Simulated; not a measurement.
Cu Kα1 powder pattern (kinematic, no thermal factors).
```
2θ (°)  relative intensity
 14.79                  14
 20.97                  12
 25.76                 100
 29.82                  92
 29.83                  46
 33.44                   8
 36.75                   6
 42.68                  34
 42.69                  69
 45.41                   4
 48.02                   3
 50.52                  32
 50.53                  16
 52.94                  36
 55.29                   2
 57.56                   4
 61.95                  11
 61.97                   6
 64.08                   1
 64.09                   1
 66.19                   1
 68.23                   7
 68.24                  13
 70.26                  15
 70.26                  15
 70.27                  15
 72.26                   2
 78.16                  23
 78.17                  11
 82.02                   1
 83.92                   8
 83.92                   4
 83.94                   4
 87.73                   1
 89.62                   1
```

The pattern is computed from a structure relaxed with DFT PBE, scalar-relativistic, plane waves, PAW, and for the lanthanide a 4f-in-core norm-conserving potential. No spin polarisation. Its elements are Al, Se, Sm.

**Question.** Give the structure.

**Answer.** SmAl2Se.
Space group P4/mmm (No. 123). a = 4.233 Å, b = 4.233 Å, c = 5.985 Å, α = 90.00°, β = 90.00°, γ = 90.00°
| atom | site | symmetry | x | y | z |
| --- | --- | --- | --- | --- | --- |
| Sm | 1b | 4/mmm | 0.0000 | 0.0000 | 0.5000 |
| Al | 1a | 4/mmm | 0.0000 | 0.0000 | 0.0000 |
| Al | 1d | 4/mmm | 0.5000 | 0.5000 | 0.5000 |
| Se | 1c | 4/mmm | 0.5000 | 0.5000 | 0.0000 |

A pattern alone doesn't exclude other cells with like lines; this is the one computed.

Another cell of SmAl2Se relaxed alike, in P4/mmm, lies 0.52 eV/atom lower, so this cell isn't the stable form at this level.

The structure comes from a generated guess; another structure or a mixture of phases may lie lower.

The lanthanide is trivalent by construction, without f bands, f moments or other valences.

Wall-clock times with 4 atoms in the input, where recorded: PBE single point, 88 s; PBE cell relaxation (2 runs), 2.1 to 2.2 min each. They ran on one thread of Arm Neoverse V2. Launch command: `dft run input.yaml --threads 1 --pin off --max-ram 2560MiB --backend cpu --events-out ev --progress --plain --runs-dir out`. The times give a sense of scale, and aren't a controlled comparison. The hosts were shared, so the times are rough. The program was a development build.
